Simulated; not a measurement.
All numbers below come from an electronic-structure code, DFT PBE, scalar-relativistic, plane waves, PAW. Settings: cutoff 420 eV, Γ-centred meshes spaced at most about 0.3 Å⁻¹, and about 0.25 Å⁻¹ or finer for metals (2π included), Gaussian smearing. No spin polarisation.

These are static total energies at zero pressure.

Two relaxed structures of Cd3S2:

A.

```
CELL_PARAMETERS angstrom
4.00183 2.31046 2.78219
-4.00183 2.31046 2.78219
0.00000 -4.62091 2.78219
ATOMIC_POSITIONS crystal
Cd 0.00000 0.50000 0.00000
Cd 0.00000 0.00000 0.50000
Cd 0.50000 0.00000 0.00000
S 0.71818 0.71818 0.71818
S 0.28182 0.28182 0.28182
```

B.

```
CELL_PARAMETERS angstrom
5.63108 0.00000 0.00000
-2.81554 4.87666 0.00000
0.00000 0.00000 5.21480
ATOMIC_POSITIONS crystal
Cd 0.50000 0.00000 0.00000
Cd 0.00000 0.50000 0.00000
Cd 0.50000 0.50000 0.00000
S 0.00000 0.00000 0.29952
S 0.00000 0.00000 0.70048
```

Question: Which would you expect to be lower, and how large is the difference?

Answer: B is lower, by 26 meV/atom. A has space group R-3m (No. 166), 30.9 Å³/atom and no gap on its mesh; B has space group P6/mmm (No. 191), 28.6 Å³/atom and no gap. Counting S atoms around Cd (those within 1.25 times the shortest such distance or 1.15 times the sum of covalent radii; the shortest distance is added where it is long for a bond), A has Cd 2 and B has Cd 4 from 3.2 Å. B holds S–S pairs (shortest 2.09 Å); in A the shortest S–S distance is 3.64 Å. The denser one is the lower, and pressure would at first widen the difference. Even the lower one lies +0.03 eV/atom against the reference forms of the elements (uncorrected), so neither is stable at this level. Both come from invented guesses. The lowest form computed isn't among them: it has space group P-3m1 (No. 164), 32.1 Å³/atom and lies 0.34 eV/atom below the best shown.

For metals, differences of a few meV/atom aren't resolved. Cells relaxed within their symmetry can be saddle points. Some structure types and database cells were kept out of the candidates from the start, so a known form may be missing.
